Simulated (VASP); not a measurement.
Runs of VASP 6.6.1 on AgBr. It takes space group F-43m (No. 216, cubic). The conventional cell has a = 6.313 Å, b = 6.313 Å, c = 6.313 Å, α = 90.00°, β = 90.00°, γ = 90.00°. Ag (site symmetry -43m) has 4 Br at 2.73 Å as nearest neighbours. Around Br (site symmetry -43m) lie 4 Ag at 2.73 Å. Measurements of this composition are mostly on another form, of space group No. 225.

```csv
task,level,potentials or basis,cell,k mesh for the DOS,occupations for the DOS,gap on the mesh (eV),pressure (GPa)
single point,PBE,"VASP PAW PBE potentials, release 64 (Ag, Br)",as given,-,-,1.13,-0.1
electric field gradients,PBE,"VASP PAW PBE potentials, release 64 (Ag, Br)",as given,-,-,1.13,-0.1
electric field gradients,LDA,"VASP PAW LDA potentials, release 64 (Ag, Br)",as given,-,-,0.85,(a)
single point,PBE,"VASP PAW PBE potentials, release 64 (Ag, Br)",volume scaled by 0.95,-,-,1.07,1.6
```

Alike in all rows: no spin polarisation; k mesh 10 × 10 × 10; cutoff (eV) 520; smearing fermi-dirac 0.05 eV.

Task: Fill in the values left out.

Result: (a) -4.3.

A k mesh can miss the band edges, and the runs leave out spin-orbit coupling on Ag, Br.

Timing: 4 timed runs behind this (inputs of 2 atoms) needed 18 to 43 s of wall time each, on one MPI rank of Intel Xeon 6975P-C (Granite Rapids) or Intel Xeon Platinum 8488C (Sapphire Rapids). Launch command: `mpirun -np 1 vasp_std > vasp.out`. The hosts were shared, so the times are rough.
